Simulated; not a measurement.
**ZrO2 (cubic fluorite): molecular dynamics**

The task, for ZrO2 (cubic fluorite): 5 runs in a chain (molecular dynamics).

Computed with an electronic-structure code (DFT PBE, scalar-relativistic, plane waves, PAW, unless a step's input says otherwise).

## (1) The system as given

Symmetry: Fm-3m, No. 225, cubic system. Conventional cell: a = 5.200 Å, b = 5.200 Å, c = 5.200 Å, α = 90.00°, β = 90.00°, γ = 90.00°. Around Zr (site symmetry m-3m) lie 8 O at 2.25 Å. O (site symmetry -43m) is surrounded by 4 Zr at 2.25 Å.

Coordinates:

```cif
data_structure
_symmetry_space_group_name_H-M 'P 1'
_symmetry_Int_Tables_number 1
_cell_length_a 7.3539
_cell_length_b 7.3539
_cell_length_c 7.3539
_cell_angle_alpha 60.000
_cell_angle_beta 60.000
_cell_angle_gamma 60.000
_cell_volume 281.22
loop_
_atom_site_label
_atom_site_type_symbol
_atom_site_fract_x
_atom_site_fract_y
_atom_site_fract_z
_atom_site_occupancy
Zr1 Zr 0.00000 0.00000 0.00000 1
Zr2 Zr 0.00000 0.00000 0.50000 1
Zr3 Zr 0.00000 0.50000 0.00000 1
Zr4 Zr 0.00000 0.50000 0.50000 1
Zr5 Zr 0.50000 0.00000 0.00000 1
Zr6 Zr 0.50000 0.00000 0.50000 1
Zr7 Zr 0.50000 0.50000 0.00000 1
Zr8 Zr 0.50000 0.50000 0.50000 1
O1 O 0.12500 0.12500 0.12500 1
O2 O 0.12500 0.12500 0.62500 1
O3 O 0.12500 0.62500 0.12500 1
O4 O 0.12500 0.62500 0.62500 1
O5 O 0.62500 0.12500 0.12500 1
O6 O 0.62500 0.12500 0.62500 1
O7 O 0.62500 0.62500 0.12500 1
O8 O 0.62500 0.62500 0.62500 1
O9 O 0.37500 0.37500 0.37500 1
O10 O 0.37500 0.37500 0.87500 1
O11 O 0.37500 0.87500 0.37500 1
O12 O 0.37500 0.87500 0.87500 1
O13 O 0.87500 0.37500 0.37500 1
O14 O 0.87500 0.37500 0.87500 1
O15 O 0.87500 0.87500 0.37500 1
O16 O 0.87500 0.87500 0.87500 1
```

## (2) Molecular dynamics: ZrO2 (cubic fluorite), no spin

input.yaml reads:

```yaml
crystal:
  lattice:
    - [0.0, 5.2, 5.2]
    - [5.2, 0.0, 5.2]
    - [5.2, 5.2, 0.0]
  atoms:
    - { symbol: Zr, position: [0.0, 0.0, 0.0] }
    - { symbol: Zr, position: [0.0, 0.0, 0.5] }
    - { symbol: Zr, position: [0.0, 0.5, 0.0] }
    - { symbol: Zr, position: [0.0, 0.5, 0.5] }
    - { symbol: Zr, position: [0.5, 0.0, 0.0] }
    - { symbol: Zr, position: [0.5, 0.0, 0.5] }
    - { symbol: Zr, position: [0.5, 0.5, 0.0] }
    - { symbol: Zr, position: [0.5, 0.5, 0.5] }
    - { symbol: O, position: [0.125, 0.125, 0.125] }
    - { symbol: O, position: [0.125, 0.125, 0.625] }
    - { symbol: O, position: [0.125, 0.625, 0.125] }
    - { symbol: O, position: [0.125, 0.625, 0.625] }
    - { symbol: O, position: [0.625, 0.125, 0.125] }
    - { symbol: O, position: [0.625, 0.125, 0.625] }
    - { symbol: O, position: [0.625, 0.625, 0.125] }
    - { symbol: O, position: [0.625, 0.625, 0.625] }
    - { symbol: O, position: [0.375, 0.375, 0.375] }
    - { symbol: O, position: [0.375, 0.375, 0.875] }
    - { symbol: O, position: [0.375, 0.875, 0.375] }
    - { symbol: O, position: [0.375, 0.875, 0.875] }
    - { symbol: O, position: [0.875, 0.375, 0.375] }
    - { symbol: O, position: [0.875, 0.375, 0.875] }
    - { symbol: O, position: [0.875, 0.875, 0.375] }
    - { symbol: O, position: [0.875, 0.875, 0.875] }
scf:
  occupations: { method: gaussian, width: 0.05 }
output:
  forces: true
  stress: true
hamiltonian:
  xc: pbe
basis:
  ecutwfc: 440
kpoints:
  mp_grid: { grid: [2, 2, 2] }
md:
  timestep: 2.0
  n_steps: 300
  ensemble: npt_langevin
  temperature: 2980
  pressure: 0.0
  fix_cell: [shape]
  initial_velocities: maxwell_boltzmann
  seed: 1
```

Launch:

```bash
> dft run input.yaml --threads 8 --pin off --max-ram 10240MiB --backend cpu --events-out ev --progress --plain --runs-dir out
```

The program printed, cut to the lines that bear on the results:

```text
Warning: md: disabling space-group detection — thermal motion breaks the input geometry's symmetry, so no spatial operation reduces the k-mesh or symmetrises the density; time reversal is kept, so that k and −k are solved as one point where they differ and the mesh holds both, and exact [...]
Warning: RAYON_NUM_THREADS=8 ignored (pool sized by the plan → 8); use --threads N
[...]
Pseudopotentials: kind: paw
Pseudopotential: Zr, paw, valence charge 12, recommended cutoff 420 eV (normal), Zr.paw
Pseudopotential: O, paw, valence charge 6, recommended cutoff 420 eV (normal), O.paw
Functional definition: PBE
[...]
Crystal: 24 atoms, lattice volume = 281.216 Å³
Basis set: ecut = 440 eV (smoothed over ±3.0 %; plane waves to 457.8 eV, density to 1831.1 eV), 6231 PW (Γ), exchange–correlation on 108×108×108 points (8 copies of the dense FFT grid, shifted against one another)
[...]
md step    13: t =    26.00 fs  T =  1911.9 K  F+E_penalty+E_count = -42585.07665100 eV  E_kin = 5.931060 eV  conserved = -42582.74391791 eV  P_inst = 7.1385 GPa  V = 279.3147 Å³  selection 1  (7 SCF iters)
[...]
md step    27: t =    54.00 fs  T =  1940.2 K  F+E_penalty+E_count = -42584.90142201 eV  E_kin = 6.019089 eV  conserved = -42582.73072278 eV  P_inst = 10.2571 GPa  V = 277.5711 Å³  selection 1  (7 SCF iters)
[...]
md step    41: t =    82.00 fs  T =  1741.5 K  F+E_penalty+E_count = -42583.76582701 eV  E_kin = 5.402446 eV  conserved = -42582.75437564 eV  P_inst = 14.9489 GPa  V = 278.2571 Å³  selection 1  (7 SCF iters)
[...]
md step    55: t =   110.00 fs  T =  2698.6 K  F+E_penalty+E_count = -42585.27798146 eV  E_kin = 8.371745 eV  conserved = -42582.74116426 eV  P_inst = 3.6549 GPa  V = 288.2679 Å³  selection 1  (8 SCF iters)
md step    57: t =   114.00 fs  T =  2780.5 K  F+E_penalty+E_count = -42585.69223264 eV  E_kin = 8.625716 eV  conserved = -42582.74646537 eV  P_inst = 1.5637 GPa  V = 290.2563 Å³  selection 1  (7 SCF iters)
```

## (3) The output, continued

Output, continued, cut to the lines that bear on the results:

```text
md step    59: t =   118.00 fs  T =  2863.0 K  F+E_penalty+E_count = -42585.60854192 eV  E_kin = 8.881597 eV  conserved = -42582.74559576 eV  P_inst = 0.2286 GPa  V = 292.1452 Å³  selection 1  (7 SCF iters)
[...]
md step    93: t =   186.00 fs  T =  2119.6 K  F+E_penalty+E_count = -42584.18061463 eV  E_kin = 6.575548 eV  conserved = -42582.73789056 eV  P_inst = -3.7708 GPa  V = 308.1671 Å³  selection 2  (8 SCF iters)
[...]
md step   197: t =   394.00 fs  T =  2744.7 K  F+E_penalty+E_count = -42580.48934171 eV  E_kin = 8.514800 eV  conserved = -42582.73844829 eV  P_inst = -6.0201 GPa  V = 322.8098 Å³  selection 2  (8 SCF iters)
md step   199: t =   398.00 fs  T =  2396.1 K  F+E_penalty+E_count = -42580.10216193 eV  E_kin = 7.433198 eV  conserved = -42582.73624849 eV  P_inst = -5.4268 GPa  V = 322.3718 Å³  selection 2  (8 SCF iters)
```

## (4) The log goes on

Output, continued, cut to the lines that bear on the results:

```text
md step   201: t =   402.00 fs  T =  2469.5 K  F+E_penalty+E_count = -42580.11845721 eV  E_kin = 7.661010 eV  conserved = -42582.73480479 eV  P_inst = -4.6492 GPa  V = 322.1677 Å³  selection 2  (8 SCF iters)
[...]
md step   225: t =   450.00 fs  T =  2711.7 K  F+E_penalty+E_count = -42580.66381368 eV  E_kin = 8.412432 eV  conserved = -42582.74812934 eV  P_inst = -1.9902 GPa  V = 315.8176 Å³  selection 2  (8 SCF iters)
[...]
  conserved energy: peak-to-peak 3.549e-2 eV (1.479e-3 eV/atom) at the most on one of 2 selections of grids, which stood over 424.0 fs
  cell: V = 305.7810 Å³ at the end; means of 301 rows, the approach among them: V = 305.0139 Å³, P_inst = 1.0907 GPa
  mean static stress (GPa): xx -3.4793  yy 0.2984  zz -1.4624  yz 0.0117  xz 0.7790  xy 0.2873
  the result is of one more SCF, on plane waves selected at the last cell: its energy does not rank with the rows'
```

Wall time 22 min (8 threads of Arm Neoverse N1, shared host); peak memory 2 GiB.

## (5) The trajectory

The trajectory, every 16 steps (energies from step 0); msd is the mean square displacement from the start, the centre of mass held:

| time (fs) | T (K) | potential energy change (meV/atom) | conserved energy change (meV/atom) | volume (Å³/atom) | pressure (GPa) | msd O (Å²) | msd Zr (Å²) |
| --- | --- | --- | --- | --- | --- | --- | --- |
| 0.0 | 2856 | 0.0 | 0.00 | 11.72 | -7.1 | 0.000 | 0.000 |
| 32.0 | 1934 | 178.4 | 0.24 | 11.62 | 6.4 | 0.077 | 0.065 |
| 64.0 | 2093 | 204.8 | -0.31 | 11.55 | 12.6 | 0.176 | 0.126 |
| 96.0 | 1707 | 300.2 | 0.67 | 11.76 | 10.7 | 0.211 | 0.144 |
| 128.0 | 2116 | 257.0 | 0.20 | 12.36 | -2.2 | 0.129 | 0.111 |
| 160.0 | 2177 | 194.4 | 0.32 | 12.72 | -4.7 | 0.144 | 0.094 |
| 192.0 | 2443 | 264.8 | 0.44 | 12.83 | -3.6 | 0.255 | 0.116 |
| 224.0 | 2503 | 279.7 | 0.41 | 12.78 | 4.4 | 0.441 | 0.141 |
| 256.0 | 2385 | 422.0 | 0.38 | 12.78 | 4.8 | 0.671 | 0.228 |
| 288.0 | 2361 | 415.6 | -0.32 | 12.84 | 12.9 | 0.617 | 0.258 |
| 320.0 | 2030 | 520.8 | 0.41 | 13.14 | 1.8 | 0.513 | 0.266 |
| 352.0 | 3419 | 269.2 | -0.20 | 13.45 | -3.4 | 0.400 | 0.186 |
| 384.0 | 2768 | 344.8 | -0.14 | 13.51 | -8.4 | 0.419 | 0.112 |
| 416.0 | 2831 | 369.3 | -0.02 | 13.33 | -3.1 | 0.495 | 0.142 |
| 448.0 | 2644 | 402.7 | 0.00 | 13.17 | -2.1 | 0.514 | 0.171 |
| 480.0 | 3069 | 347.0 | -0.34 | 12.99 | -0.2 | 0.410 | 0.104 |
| 512.0 | 2791 | 326.6 | -0.13 | 12.96 | -2.4 | 0.338 | 0.054 |
| 544.0 | 2540 | 330.5 | 0.17 | 12.83 | -3.5 | 0.368 | 0.062 |
| 576.0 | 2347 | 354.7 | 0.14 | 12.65 | 4.9 | 0.414 | 0.125 |
| 600.0 | 3048 | 273.1 | -0.61 | 12.74 | -3.2 | 0.332 | 0.119 |

time (fs), T (K) and a bar:
```
      0.0       2856 ########################
     26.0       1912 ####
     52.0       1915 ####
     78.0       1734 
    104.0       2305 ############
    130.0       1951 #####
    156.0       2191 ##########
    182.0       2229 ##########
    208.0       2130 ########
    234.0       2834 #######################
    260.0       2382 ##############
    286.0       2492 ################
    314.0       2189 ##########
    340.0       2499 ################
    366.0       2876 ########################
    392.0       2749 #####################
    418.0       2766 ######################
    444.0       2333 #############
    470.0       3155 ##############################
    496.0       2361 #############
    522.0       2638 ###################
    548.0       2530 #################
    574.0       2306 ############
    600.0       3048 ############################
```

Pair distribution over the second half of the run:

| r (Å) | g O–O | g Zr–O | g Zr–Zr |
| --- | --- | --- | --- |
| 0.68 | 0.00 | 0.00 | 0.00 |
| 0.84 | 0.00 | 0.00 | 0.00 |
| 1.00 | 0.00 | 0.00 | 0.00 |
| 1.16 | 0.00 | 0.00 | 0.00 |
| 1.32 | 0.00 | 0.00 | 0.00 |
| 1.48 | 0.00 | 0.00 | 0.00 |
| 1.64 | 0.00 | 0.02 | 0.00 |
| 1.80 | 0.00 | 0.53 | 0.00 |
| 1.96 | 0.00 | 2.85 | 0.00 |
| 2.12 | 0.05 | 3.86 | 0.00 |
| 2.28 | 0.39 | 2.91 | 0.00 |
| 2.44 | 1.20 | 1.42 | 0.00 |
| 2.60 | 1.96 | 0.78 | 0.00 |
| 2.76 | 2.05 | 0.63 | 0.00 |
| 2.92 | 1.81 | 0.51 | 0.02 |

First peaks of g(r) (not always the tallest), and, where a minimum follows, the mean number of second-named atoms round a first-named one up to the next minimum:

| pair | peak (Å) | height | minimum (Å) | neighbours |
| --- | --- | --- | --- | --- |
| O–O | 2.68 | 2.1 | - | - |
| Zr–O | 2.12 | 3.9 | - | - |

## (6) Snapshots as a file

Positions (Å) and forces (eV/Å):

```xyz
24
Lattice="0.000 5.336 5.336 5.336 0.000 5.336 5.336 5.336 0.000" Properties=species:S:1:pos:R:3:forces:R:3 pbc="T T T" time_fs=150.0 T=2347 dE=4.9008
Zr   -0.069    0.303   -0.044    2.036   -2.176   -1.235
Zr    2.948    2.380    0.126   -0.478   -1.905   -3.070
Zr    2.434   -0.402    2.807    0.760    0.595   -0.122
Zr    5.098    2.698    2.621    1.730   -1.734   -0.480
Zr   -0.102    2.457    2.586    1.221    0.671    1.533
Zr    2.611    5.029    3.059   -1.651    0.029   -0.138
Zr    2.511    2.466    5.386   -0.604    0.135   -0.962
Zr    5.245    4.941    5.453    0.323    1.683    0.269
O     1.352    1.605    1.059   -1.245   -0.124    0.950
O     3.558    3.459    1.588    0.297    2.225    1.440
O     3.699    1.283    3.767    1.572   -0.347    2.231
O     6.581    3.747    3.932    0.443   -0.251    0.619
O     1.239    3.751    4.173    1.933    0.356   -0.670
O     4.021    6.528    4.001   -0.494   -0.710   -0.292
O     3.723    3.753    6.608   -0.518   -0.536    0.097
O     6.707    6.741    6.515    0.792    0.469    0.160
O     4.143    3.816    4.100   -1.933    0.669   -0.783
O     6.612    6.477    3.535   -0.889   -0.379    0.708
O     6.368    4.287    6.917    0.383   -1.278    0.906
O     9.528    6.536    6.654   -1.384   -0.493    0.037
O     4.282    6.249    6.636   -1.713    2.053   -0.163
O     6.187    9.408    6.676    0.064    0.965    0.628
O     6.770    6.417    9.475   -0.451   -0.755   -1.909
O     9.248    9.128    9.327   -0.195    0.836    0.250
24
Lattice="0.000 5.374 5.374 5.374 0.000 5.374 5.374 5.374 0.000" Properties=species:S:1:pos:R:3:forces:R:3 pbc="T T T" time_fs=300.0 T=2815 dE=9.2726
Zr   -0.109   -0.715    0.226   -2.089    2.137   -1.785
Zr    2.342    2.178   -0.615    0.792    0.671    5.672
Zr    2.966   -0.567    2.442    0.643    2.355    0.099
Zr    5.461    2.402    2.462   -1.205    0.326    2.321
Zr    0.338    2.716    2.966   -1.229   -1.042   -0.718
Zr    2.686    4.800    2.587   -0.999   -0.044   -1.287
Zr    3.172    2.058    5.529   -0.653    2.999   -1.004
Zr    5.568    5.664    5.205   -0.186   -1.622   -0.326
O     0.713    1.521    0.698    0.923    0.850   -0.259
O     3.987    3.405    1.507    1.146    0.234   -0.942
O     4.280    1.810    3.994    0.766   -0.531   -0.964
O     7.148    3.529    3.508   -2.638    0.934   -0.559
O     1.455    3.903    4.094   -0.364   -0.653   -1.279
O     4.468    7.282    4.416   -0.171    0.330   -1.489
O     4.120    3.286    7.191   -1.678   -2.167   -3.389
O     6.438    7.299    6.275    1.287   -0.644   -1.041
O     3.888    4.511    3.934    3.800    0.575    2.307
O     7.093    6.577    3.940   -0.775   -0.963   -0.832
O     6.805    4.309    6.163   -0.625   -0.281    1.114
O     8.989    5.848    6.404    0.898   -0.705    0.703
O     4.099    5.967    6.551    0.338    0.727    0.946
O     6.919   10.050    6.390    2.019   -1.839    2.043
O     7.152    6.525    8.724   -1.063   -2.348   -1.896
O     9.795    9.760    9.099    1.062    0.702    2.566
24
Lattice="0.000 5.405 5.405 5.405 0.000 5.405 5.405 5.405 0.000" Properties=species:S:1:pos:R:3:forces:R:3 pbc="T T T" time_fs=450.0 T=2712 dE=9.4912
Zr    0.286   -0.477   -0.453    2.714    1.680    2.285
Zr    3.127    2.555   -0.307   -4.861   -4.459   -4.690
Zr    2.764   -0.749    2.341   -1.976    1.092   -1.185
Zr    5.816    1.747    1.877    3.729    1.213    2.113
Zr    0.239    2.428    2.748    0.641    0.354   -3.658
Zr    3.541    4.694    2.158   -4.230    2.739    2.335
Zr    3.160    2.422    5.000    0.502    2.090    1.756
Zr    5.768    5.197    4.877   -0.011   -3.410   -0.832
O     2.046    0.626   -0.176   -1.043    0.980    1.245
O     4.365    3.372    0.820    1.694   -0.212    1.549
O     4.300    1.397    3.982    2.135   -2.947   -1.953
O     7.220    3.717    3.894   -0.670   -0.295    2.031
O     1.529    3.463    4.060   -0.804   -0.880    0.449
O     4.700    6.794    4.260   -0.603    0.463    0.986
O     4.768    3.010    6.210   -1.940    0.746    1.016
O     7.112    6.455    5.672   -0.821    0.089    0.482
O     4.295    3.960    3.779    0.396    0.430    0.317
O     6.625    5.905    2.938    1.824    1.126    1.028
O     6.933    3.944    7.180    1.685   -0.642   -2.376
O    10.285    5.840    6.777   -0.225    0.324   -2.172
O     4.441    5.835    6.853    0.780    0.193   -0.818
O     6.755    9.130    6.511    1.401   -1.049    1.321
O     7.812    6.514    8.199   -2.067    0.555   -1.381
O     9.602    9.274    9.036    1.749   -0.181    0.153
24
Lattice="0.000 5.347 5.347 5.347 0.000 5.347 5.347 5.347 0.000" Properties=species:S:1:pos:R:3:forces:R:3 pbc="T T T" time_fs=600.0 T=3048 dE=6.5532
Zr    0.720   -0.098   -0.754   -1.527   -1.637   -0.438
Zr    3.522    2.444   -0.540    0.223   -0.435   -0.062
Zr    2.942   -0.280    2.180    0.233    1.229   -0.490
Zr    5.734    2.445    2.375   -1.613   -0.949    0.262
Zr    0.675    2.271    1.709   -2.963    4.312    5.257
Zr    3.231    4.747    1.827   -1.033    0.731   -0.122
Zr    3.184    2.360    5.069   -0.729   -0.523   -1.744
Zr    5.786    5.318    4.950    1.348    0.857    0.152
O     1.649    1.049    0.894    2.926   -3.259   -2.514
O     5.018    3.527    0.377   -0.824    0.606    2.500
O     4.501    1.257    3.888    3.111    0.025   -2.973
O     6.436    4.297    3.133   -0.487   -1.441   -0.095
O     1.214    4.118    2.912    0.760    0.617   -0.198
O     4.823    6.558    3.795   -1.056   -0.493   -0.741
O     4.476    3.712    6.325    1.259    0.315   -1.362
O     7.232    6.372    6.251   -1.514    0.020   -0.288
O     3.914    3.378    3.100    0.122    1.837   -0.245
O     7.225    6.741    3.468    0.772   -0.383    0.153
O     7.527    3.613    5.851   -1.431    0.441    0.836
O     9.783    6.444    6.074    0.455   -1.663    3.714
O     4.331    6.517    6.506    0.437   -0.583   -0.733
O     7.405    9.343    5.641    0.948    0.047    1.243
O     7.287    6.619    9.103    0.286    1.671   -1.661
O     9.041    9.519    9.068    0.295   -1.341   -0.452
```

## (7) Molecular dynamics

It takes the final geometry of step 2.

input.yaml reads:

```yaml
crystal:
  lattice:
    - [0.0, 5.3472051012, 5.3472051012]
    - [5.3472051012, 0.0, 5.3472051012]
    - [5.3472051012, 5.3472051012, 0.0]
  atoms:
    - { symbol: Zr, position: [-0.1469460173, 0.0060161461, 0.128642661] }
    - { symbol: Zr, position: [-0.1512085189, 0.0502998417, 0.6082861414] }
    - { symbol: Zr, position: [-0.0974618887, 0.505074085, 0.0451660176] }
    - { symbol: Zr, position: [-0.0853662145, 0.5295799299, 0.542697883] }
    - { symbol: Zr, position: [0.3089834165, 0.0106792225, 0.1156381173] }
    - { symbol: Zr, position: [0.3126067397, 0.0289799911, 0.5752067518] }
    - { symbol: Zr, position: [0.3969122923, 0.55097185, 0.044456854] }
    - { symbol: Zr, position: [0.4191475004, 0.5066471913, 0.5753484965] }
    - { symbol: O, position: [0.0275766416, 0.1396639811, 0.1686593434] }
    - { symbol: O, position: [-0.1042100854, 0.1747002568, 0.7637421162] }
    - { symbol: O, position: [0.0601744753, 0.6668902747, 0.1749288031] }
    - { symbol: O, position: [0.0929076244, 0.4929365913, 0.7107268446] }
    - { symbol: O, position: [0.543839838, 0.000689325, 0.2262592428] }
    - { symbol: O, position: [0.5171557249, 0.1926260429, 0.7093079147] }
    - { symbol: O, position: [0.5200364416, 0.6628928281, 0.1741994288] }
    - { symbol: O, position: [0.50407174, 0.6649196591, 0.6875464467] }
    - { symbol: O, position: [0.2397715239, 0.3399871598, 0.3919659404] }
    - { symbol: O, position: [0.279034701, 0.3695781646, 0.9816116215] }
    - { symbol: O, position: [0.1811230676, 0.9131209148, 0.4945393915] }
    - { symbol: O, position: [0.2557276794, 0.8801719698, 0.9494308911] }
    - { symbol: O, position: [0.8126681398, 0.4039689197, 0.406026] }
    - { symbol: O, position: [0.7086259576, 0.3462963648, 1.0386314908] }
    - { symbol: O, position: [0.7886909981, 0.9136387809, 0.4491430852] }
    - { symbol: O, position: [0.8926903091, 0.8031961996, 0.8875569695] }
scf:
  occupations: { method: gaussian, width: 0.05 }
output:
  forces: true
  stress: true
hamiltonian:
  xc: pbe
basis:
  ecutwfc: 440
kpoints:
  mp_grid: { grid: [2, 2, 2] }
md:
  timestep: 2.0
  n_steps: 300
  ensemble: npt_langevin
  temperature: 2980
  pressure: 0.0
  fix_cell: [shape]
  initial_velocities: maxwell_boltzmann
  seed: 2
```

Launch:

```bash
> dft run input.yaml --threads 8 --pin off --max-ram 10240MiB --backend cpu --events-out ev --progress --plain --runs-dir out
```

The program printed, cut to the lines that bear on the results:

```text
Warning: md: disabling space-group detection — thermal motion breaks the input geometry's symmetry, so no spatial operation reduces the k-mesh or symmetrises the density; time reversal is kept, so that k and −k are solved as one point where they differ and the mesh holds both, and exact [...]
Warning: RAYON_NUM_THREADS=8 ignored (pool sized by the plan → 8); use --threads N
[...]
Pseudopotentials: kind: paw
Pseudopotential: Zr, paw, valence charge 12, recommended cutoff 420 eV (normal), Zr.paw
Pseudopotential: O, paw, valence charge 6, recommended cutoff 420 eV (normal), O.paw
[...]
md step    47: t =    94.00 fs  T =  2232.6 K  F+E_penalty+E_count = -42580.98703330 eV  E_kin = 6.926180 eV  conserved = -42576.20396873 eV  P_inst = -2.1168 GPa  V = 317.7943 Å³  selection 1  (8 SCF iters)
[...]
md step    61: t =   122.00 fs  T =  2146.9 K  F+E_penalty+E_count = -42578.84133793 eV  E_kin = 6.660334 eV  conserved = -42576.21062447 eV  P_inst = -1.7580 GPa  V = 321.4014 Å³  selection 1  (8 SCF iters)
md step    63: t =   126.00 fs  T =  2222.6 K  F+E_penalty+E_count = -42578.97547874 eV  E_kin = 6.895180 eV  conserved = -42576.21265146 eV  P_inst = -2.0470 GPa  V = 322.1041 Å³  selection 1  (8 SCF iters)
```

## (8) The output, continued

Output, continued, cut to the lines that bear on the results:

```text
md step    65: t =   130.00 fs  T =  2567.9 K  F+E_penalty+E_count = -42579.23173645 eV  E_kin = 7.966245 eV  conserved = -42576.21822400 eV  P_inst = -2.6401 GPa  V = 322.7391 Å³  selection 1  (8 SCF iters)
[...]
md step    99: t =   198.00 fs  T =  2482.8 K  F+E_penalty+E_count = -42579.85948097 eV  E_kin = 7.702373 eV  conserved = -42576.21593261 eV  P_inst = -1.4760 GPa  V = 326.4234 Å³  selection 1  (8 SCF iters)
[...]
md step   199: t =   398.00 fs  T =  3065.6 K  F+E_penalty+E_count = -42579.60049968 eV  E_kin = 9.510181 eV  conserved = -42576.22785683 eV  P_inst = 1.7020 GPa  V = 317.1676 Å³  selection 2  (8 SCF iters)
md step   201: t =   402.00 fs  T =  3339.0 K  F+E_penalty+E_count = -42580.01115176 eV  E_kin = 10.358333 eV  conserved = -42576.22462744 eV  P_inst = 1.9097 GPa  V = 317.5049 Å³  selection 2  (8 SCF iters)
```

## (9) The log goes on

Output, continued, cut to the lines that bear on the results:

```text
md step   203: t =   406.00 fs  T =  3469.8 K  F+E_penalty+E_count = -42580.03714047 eV  E_kin = 10.764291 eV  conserved = -42576.22617463 eV  P_inst = 2.7358 GPa  V = 317.7799 Å³  selection 2  (8 SCF iters)
[...]
md step   227: t =   454.00 fs  T =  2964.9 K  F+E_penalty+E_count = -42579.62042344 eV  E_kin = 9.197755 eV  conserved = -42576.21230258 eV  P_inst = -3.9244 GPa  V = 317.7270 Å³  selection 2  (8 SCF iters)
[...]
  conserved energy: peak-to-peak 4.561e-2 eV (1.901e-3 eV/atom) at the most on one of 3 selections of grids, which stood over 316.0 fs
  cell: V = 290.7527 Å³ at the end; means of 301 rows, the approach among them: V = 316.4319 Å³, P_inst = -0.2634 GPa
  mean static stress (GPa): xx -3.0797  yy -3.0271  zz -3.6857  yz -0.3553  xz -0.0651  xy -0.6647
  the result is of one more SCF, on plane waves selected at the last cell: its energy does not rank with the rows'
```

It took 24 min on 8 threads of Arm Neoverse N1, shared host; peak memory 2.1 GiB.

(Continued in part 2 of 4.)
